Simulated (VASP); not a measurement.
# ZrSe3 (P1) in VASP: density of states with LDA

Aim: the density of states of ZrSe3 with LDA.

Program: VASP 6.6.1. These are calculated values, not measurements. Logs are shortened: lines on timing, memory, paths and dates and some standing lists are left out, and cuts for length are marked.

### Step 1. The structure

The typed cell holds 8 atoms: a = 5.572 Å, b = 3.892 Å, c = 9.747 Å, α = 89.02°, β = 97.00°, γ = 88.75°.

The cell was built by a generator and needn't be a form met in nature.

### Step 2. Density of states, LDA

POSCAR reads:

```
ZrSe3
1.0
    5.5712014300      0.0606656200      0.0235238600
    0.0422755200      3.8911653100      0.0388763700
   -1.2294845600      0.0827818900      9.6689325100
Se Zr
6 2
Direct
    0.8915210000      0.7550950000      0.1695380000
    0.1163720000      0.2484350000      0.8307840000
    0.4513500000      0.7522530000      0.1696730000
    0.5492570000      0.2455350000      0.8279480000
    0.7671280000      0.7428620000      0.5545420000
    0.2385060000      0.2446860000      0.4457290000
    0.7288780000      0.2469330000      0.3427850000
    0.2905700000      0.7439380000      0.6567910000
```

INCAR.step1 reads:

```
ALGO = Fast ; EDIFF = 1E-6
ENCUT = 520 ; ISIF = 2
ISMEAR = -1 ; LASPH = True
LCHARG = True ; LMAXMIX = 4
LREAL = False ; LWAVE = False
NBANDS = 40 ; NELM = 100
PREC = Accurate ; SIGMA = 0.1
```

KPOINTS.step1 reads:

```
Automatic mesh
0
Gamma
  3 5 2
  0 0 0.5
```

INCAR.step2 reads:

```
ALGO = Fast ; EDIFF = 1E-6
ENCUT = 520 ; ICHARG = 11
ISIF = 2 ; ISMEAR = -5
LASPH = True ; LCHARG = False
LMAXMIX = 4 ; LORBIT = 10
LREAL = False ; LWAVE = False
NBANDS = 40 ; NEDOS = 1001
NELM = 100 ; PREC = Accurate
SIGMA = 0.1
```

KPOINTS.step2 reads:

```
k-points
0
Gamma
  5 8 3
```

Potentials or basis: VASP PAW LDA potentials, release 64 (Se, Zr_sv).

Command:

```console
cat potpaw_LDA.64/Se/POTCAR potpaw_LDA.64/Zr_sv/POTCAR > POTCAR
cp INCAR.step1 INCAR
cp KPOINTS.step1 KPOINTS
mpirun -np 1 vasp_std > vasp.out
cp INCAR.step2 INCAR
cp KPOINTS.step2 KPOINTS
mpirun -np 1 vasp_std > vasp.out
```

OUTCAR:

```text
EDIFF = 1E-6
   ENCUT = 520
   ICHARG = 11
   ISIF = 2
   ISMEAR = -5
   LASPH = True
   LORBIT = 10
   LREAL = False
   NELM = 100
   PREC = Accurate

 ion  position               nearest neighbor table
   1  0.892  0.755  0.170-   3 2.45   7 2.78   7 2.81
   2  0.116  0.248  0.831-   4 2.42   8 2.81   8 2.85
   3  0.451  0.752  0.170-   1 2.45   7 2.87   7 2.92
   4  0.549  0.246  0.828-   2 2.42   8 2.79   8 2.88
   5  0.767  0.743  0.555-   7 2.81   7 2.84   8 2.95   8 2.96
   6  0.239  0.245  0.446-   8 2.79   8 2.85   7 2.89   7 3.02
   7  0.729  0.247  0.343-   1 2.78   5 2.81   1 2.81   5 2.84   3 2.87   6 2.89   3 2.92   6 3.02

   8  0.291  0.744  0.657-   4 2.79   6 2.79   2 2.81   2 2.85   6 2.85   4 2.88   5 2.95   5 2.96

  LATTYP: Found a triclinic cell.
 ALAT       =     6.7262162687
 B/A-ratio  =     0.5785703266
 C/A-ratio  =     1.4491267833
 COS(alpha) =     0.0170314305
 COS(beta)  =     0.1107857743
 COS(gamma) =     0.5605192161

  Lattice vectors:

 A1 = (   5.5289259100,  -3.8304996900,  -0.0153525100)
 A2 = (  -0.0422755200,  -3.8911653100,  -0.0388763700)
 A3 = (   1.2294845600,  -0.0827818900,  -9.6689325100)

Analysis of symmetry for initial positions (statically):
=====================================================================
 Subroutine PRICEL returns:
 Original cell was already a primitive cell.

 Routine SETGRP: Setting up the symmetry group for a
 triclinic supercell.

 Subroutine GETGRP returns: Found  1 space group operations
 (whereof  1 operations were pure point group operations)
 out of a pool of  2 trial point group operations.

The static configuration has the point symmetry C_1 .

Analysis of symmetry for dynamics (positions and initial velocities):
=====================================================================
 Subroutine PRICEL returns:
 Original cell was already a primitive cell.

 Routine SETGRP: Setting up the symmetry group for a
 triclinic supercell.

 Subroutine GETGRP returns: Found  1 space group operations
 (whereof  1 operations were pure point group operations)
 out of a pool of  2 trial point group operations.

The dynamic configuration has the point symmetry C_1 .

 Subroutine INISYM returns: Found  1 space group operations
 (whereof  1 operations are pure point group operations),
 and found     1 'primitive' translations

----------------------------------------------------------------------------------------

                                     Primitive cell

  volume of cell :     209.6746

  direct lattice vectors                    reciprocal lattice vectors
     5.571201430  0.060665620  0.023523860     0.179421795 -0.002177455  0.022833604
     0.042275520  3.891165310  0.038876370    -0.002788246  0.257048245 -0.002555302
    -1.229484560  0.082781890  9.668932510    -0.000425310 -0.001028229  0.103378755

  length of vectors
     5.571581379  3.891589143  9.747140145     0.180881993  0.257076067  0.103384743

  position of ions in fractional coordinates (direct lattice)
     0.891521000  0.755095000  0.169538000
     0.116372000  0.248435000  0.830784000
     0.451350000  0.752253000  0.169673000
     0.549257000  0.245535000  0.827948000
     0.767128000  0.742862000  0.554542000
     0.238506000  0.244686000  0.445729000
     0.728878000  0.246933000  0.342785000
     0.290570000  0.743938000  0.656791000

  ion indices of the primitive-cell ions
   primitive index   ion index
                 1           1
                 2           2
                 3           3
                 4           4
                 5           5
                 6           6
                 7           7
                 8           8

----------------------------------------------------------------------------------------

 KPOINTS: k-points

Automatic generation of k-mesh.
 Grid dimensions read from file:
 generate k-points for:    5    8    3

 Generating k-lattice:

  Cartesian coordinates                     Fractional coordinates (reciprocal lattice)
     0.035884359 -0.000435491  0.004566721     0.200000000 -0.000000000 -0.000000000
    -0.000348531  0.032131031 -0.000319413    -0.000000000  0.125000000  0.000000000
    -0.000141770 -0.000342743  0.034459585     0.000000000  0.000000000  0.333333333

  Length of vectors
     0.036176399  0.032134508  0.034461581

  Shift w.r.t. Gamma in fractional coordinates (k-lattice)
     0.000000000  0.000000000  0.000000000

 TETIRR: Found    358 inequivalent tetrahedra from      720

 Subroutine IBZKPT returns following result:
 ===========================================

 Found     61 irreducible k-points:

 Following reciprocal coordinates:
            Coordinates               Weight
  0.000000  0.000000  0.000000      1.000000
  0.200000  0.000000 -0.000000      2.000000
  0.400000  0.000000 -0.000000      2.000000
 -0.000000  0.125000  0.000000      2.000000
  0.200000  0.125000 -0.000000      2.000000
  0.400000  0.125000  0.000000      2.000000
[... 16 lines left out ...]
  0.200000  0.000000  0.333333      2.000000
  0.400000  0.000000  0.333333      2.000000
 [... further k-points ...]
   k-points           NKPTS =     61   k-points in BZ     NKDIM =     61   number of bands    NBANDS=     40
   number of dos      NEDOS =   1001   number of ions     NIONS =      8
   total plane-waves  NPLWV =  90720
   dimension x,y,z NGX =    42 NGY =   30 NGZ =   72
   dimension x,y,z NGXF=    84 NGYF=   60 NGZF=  144
   ions per type =               6   2
   NGX,Y,Z   is equivalent  to a cutoff of  12.53, 12.82, 12.28 a.u.
   NGXF,Y,Z  is equivalent  to a cutoff of  25.06, 25.63, 24.56 a.u.
 SYSTEM =  unknown system
   PREC   = accura    normal or accurate (medium, high low for compatibility)
   ISTART =      0    job   : 0-new  1-cont  2-samecut
   ICHARG =     11    charge: 1-file 2-atom 10-const
   ISPIN  =      1    spin polarized calculation?
   LNONCOLLINEAR =      F non collinear calculations
   LSORBIT =      F    spin-orbit coupling
   LASPH  =      T    aspherical Exc in radial PAW
   ENCUT  =  520.0 eV  38.22 Ry    6.18 a.u.  10.36  7.24 18.12*2*pi/ulx,y,z
   NELM   =    100;   NELMIN=  2; NELMDL=  0     # of ELM steps
   EDIFF  = 0.1E-05   stopping-criterion for ELM
   LREAL  =      F    real-space projection
   EDIFFG = 0.1E-04   stopping-criterion for IOM
   NSW    =      0    number of steps for IOM
   IBRION =     -1    ionic relax: 0-MD 1-quasi-New 2-CG
   NFREE  =      0    steps in history (QN), initial steepest desc. (CG)
   ISIF   =      2    stress and relaxation
   ISYM   =      2    0-nonsym 1-usesym 2-fastsym
   POTIM  = 0.5000    time-step for ionic-motion
   TEBEG  =    0.0;   TEEND  =   0.0 temperature during run
   PSTRESS=    0.0 pullay stress
   NELECT =      60.0000    total number of electrons
   NUPDOWN=      -1.0000    fix difference up-down
   EMIN   =  10.00;   EMAX   =-10.00  energy-range for DOS
   EFERMI =   0.00;   METHOD = LEGACY
   ISMEAR =    -5;   SIGMA  =   0.10  broadening in eV -4-tet -1-fermi 0-gaus
   EFERMI_NEDOS =   21; number of points for ismear=-14 and -15
   IALGO  =     68    algorithm
   IMIX   =      4    mixing-type and parameters
     AMIX     =   0.40;   BMIX     =  1.00
     AMIX_MAG =   1.60;   BMIX_MAG =  1.00
  volume/ion in A,a.u.               =      26.21       176.87
  Fermi-wavevector in a.u.,A,eV,Ry     =   1.078806  2.038647 15.834761  1.163822
  Thomas-Fermi vector in A             =   2.214754
   LORBIT       =     10    0 simple, 1 ext, 2 COOP (PROOUT), +10 PAW based schemes
   GGA     = CA    functional components
   LHFCALC =     F    Hartree Fock is set to
   AEXX    =    0.0000 exact exchange contribution
   IVDW    =     0    specifies the selected vdW correction
   LEPSILON=     F    determine dielectric tensor
   LRPA    =     F    only Hartree local field effects (RPA)
 non-spin polarized calculation
 RMM-DIIS sequential band-by-band and
 Fermi weights with tetrahedron method with Bloechl corrections
  energy-cutoff  :      520.00
  volume of cell :      209.67
 maximum number of plane-waves:      5666
 NGX is ok and might be reduce to    42

 number of electron      60.0000000 magnetization

 Free energy of the ion-electron system (eV)
  ---------------------------------------------------
  ext. energy  EPLUGINS =         0.00000000
  ---------------------------------------------------
  free energy    TOTEN  =       -51.42216967 eV

  energy without entropy =      -51.42216967  energy(sigma->0) =      -51.42216967

 E-fermi :   3.7846     XC(G=0):  -9.6493

 val. band max:        3.7689504708   @ k =   0.0000   0.0000   0.0000
 cond. band min:       4.1667084110   @ k =   0.4000   0.0000   0.3333
 fundamental gap:      0.3977579402
 Fermi energy:         3.7845914794

 k-point     1 :       0.0000    0.0000    0.0000
  band No.  band energies     occupation
      1     -45.3810      2.00000
      2     -45.3485      2.00000
      3     -23.5701      2.00000
      4     -23.5416      2.00000
      5     -23.4981      2.00000
      6     -23.4721      2.00000
[... 32 lines left out ...]
     39       7.0255      0.00000
     40       7.4946      0.00000

 k-point     2 :       0.2000    0.0000   -0.0000
  band No.  band energies     occupation
      1     -45.3810      2.00000
      2     -45.3485      2.00000
      3     -23.5694      2.00000
      4     -23.5426      2.00000
      5     -23.4981      2.00000
      6     -23.4721      2.00000
[... 939 lines left out ...]
  band No.  band energies     occupation
      1     -45.3810      2.00000
      2     -45.3485      2.00000
      3     -23.5681      2.00000
      4     -23.5444      2.00000
      5     -23.4980      2.00000
      6     -23.4722      2.00000
[... 32 lines left out ...]
     39       7.1021      0.00000
     40       7.4621      0.00000

 [... further k-points ...]

------------------------ aborting loop because EDIFF is reached ----------------------------------------

  FORCE on cell =-STRESS in cart. coord.  units (eV):
  Direction    XX          YY          ZZ          XY          YZ          ZX
  --------------------------------------------------------------------------------------
  -------------------------------------------------------------------------------------
  Total      -13.1732222    -12.0964989    -10.0008120     -0.7671981     -0.8030072     -0.9979979
  in kB     -100.6599566    -92.4324385    -76.4187596     -5.8623569     -6.1359835     -7.6259571
  external PRESSURE =     -89.8370516 kB  Pullay stress =       0.0000000 kB

 VOLUME and BASIS-vectors are now :
 -----------------------------------------------------------------------------
  energy-cutoff  :      520.00
  volume of cell :      209.67
      direct lattice vectors                 reciprocal lattice vectors
     5.571201430  0.060665620  0.023523860     0.179421795 -0.002177455  0.022833604
     0.042275520  3.891165310  0.038876370    -0.002788246  0.257048245 -0.002555302
    -1.229484560  0.082781890  9.668932510    -0.000425310 -0.001028229  0.103378755

 POSITION                                       TOTAL-FORCE (eV/Angst)
 -----------------------------------------------------------------------------------
      4.79032      3.00632      1.68958        -0.776584     -0.005394      0.550649
     -0.36260      1.04254      8.04519         0.719281     -0.084948     -0.633116
      2.33775      2.96857      1.68042         1.282467      0.001915      0.855384
      2.05245      1.05728      8.02784        -0.801603     -0.103097     -0.695047
      3.62343      2.98304      5.40875         0.033986      0.000566     -0.502387
      0.79109      1.00348      4.32485         0.198928      0.068504      0.449700
      3.64972      1.03345      3.34111        -0.648571      0.046049     -0.124666
      0.84276      2.96678      6.38622        -0.007904      0.076405      0.099483
 -----------------------------------------------------------------------------------
    total drift:                               -0.000326     -0.000399     -0.000682

  FREE ENERGIE OF THE ION-ELECTRON SYSTEM (eV)
  ---------------------------------------------------
  free  energy   TOTEN  =       -51.4221696651 eV

  energy  without entropy=      -51.4221696651  energy(sigma->0) =      -51.42216967

 total charge

# of ion       s       p       d       tot
------------------------------------------
    1        1.490   2.250   0.038   3.778
    2        1.491   2.247   0.039   3.778
    3        1.494   2.224   0.034   3.753
    4        1.492   2.246   0.039   3.776
    5        1.451   2.360   0.023   3.835
    6        1.451   2.362   0.024   3.836
    7        2.145   5.973   1.455   9.573
    8        2.144   5.973   1.464   9.581
--------------------------------------------------
tot         13.159  25.635   3.116  41.910
```

Wall time 7.3 min (1 thread of AMD EPYC 9R45 (Zen 5), shared host); peak memory 0.45 GiB.

What came out:

* Valence electrons inside the program's atomic spheres: Se 3.78, 3.75, 3.83, 3.84; Zr 9.57, 9.58

Levels at points of the mesh, in eV from the valence-band top:
```
           k point  band 27  band 28  band 29  band 30  band 31  band 32  band 33  band 34
(0.00, 0.00, 0.00)    -0.66    -0.54    -0.21     0.00     0.67     0.99     2.33     2.48
(0.00, 0.50, 0.00)    -1.61    -1.51    -1.06    -1.04     2.08     2.15     2.42     2.44
```

States per cell in windows of 1 eV (zero at the valence-band top; states under -8 eV left out):
```csv
from (eV),total,Zr8_d,Zr7_d,Se3_p,Se2_p,Se4_p,Se1_p
-8.0,0.00,0.00,0.00,0.00,0.00,0.00,0.00
-7.0,0.00,0.00,0.00,0.00,0.00,0.00,0.00
-6.0,0.56,0.01,0.01,0.06,0.06,0.06,0.06
-5.0,4.65,0.08,0.07,0.35,0.37,0.39,0.37
-4.0,7.20,0.23,0.22,0.43,0.52,0.51,0.53
-3.0,6.60,0.32,0.34,0.40,0.43,0.38,0.49
-2.0,8.70,0.51,0.50,0.59,0.51,0.55,0.48
-1.0,4.45,0.29,0.29,0.37,0.32,0.33,0.29
0.0,1.70,0.15,0.15,0.16,0.13,0.13,0.15
1.0,3.28,0.76,0.81,0.10,0.10,0.10,0.10
2.0,9.59,2.45,2.50,0.38,0.33,0.34,0.32
3.0,5.60,1.40,1.27,0.16,0.19,0.18,0.18
4.0,0.09,0.02,0.02,0.00,0.00,0.00,0.00
5.0,0.00,0.00,0.00,0.00,0.00,0.00,0.00
6.0,0.00,0.00,0.00,0.00,0.00,0.00,0.00
```
